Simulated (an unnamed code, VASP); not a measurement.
## One calculation of Mn, two programs

```
Mn
1.0
     2.45150    0.00000    0.00000
    -1.22575    2.12306    0.00000
     0.00000    0.00000    2.10251
Mn
1
Direct
  0.00000 0.00000 0.00000
```

Alike in both runs: functional PBEsol; k mesh 27 × 27 × 26; occupations gaussian, width 0.1 eV; no spin polarisation.

The unnamed code relaxed the structure, and its values are those at the end. VASP's run is a single point on that final structure, the one shown.

```csv
,VASP,unnamed code
version,VASP 6.6.1,unnamed code
potentials or method,"VASP PAW PBE potentials, release 64 (Mn_pv)","scalar-relativistic, plane waves, PAW"
plane-wave cutoff (eV),520,420
valence electrons in the cell,13,15
```

|  | VASP | unnamed code | unnamed code less VASP |
| --- | --- | --- | --- |
| gap on the k mesh at the Fermi level (eV) | none | none | - |
| pressure (GPa) | 0.5 | 0.0 | -0.56 |

A gap of «none» marks a metal or a gap that the smearing closes. The two sets of potentials don't hold the same shells in valence.

Caveats: the PAW data sets were made with another functional, which shifts forces and pressure a little (VASP); the run has no spin polarisation. Spin polarisation is off, so any magnetic state and its effect on volume and gap are missing.
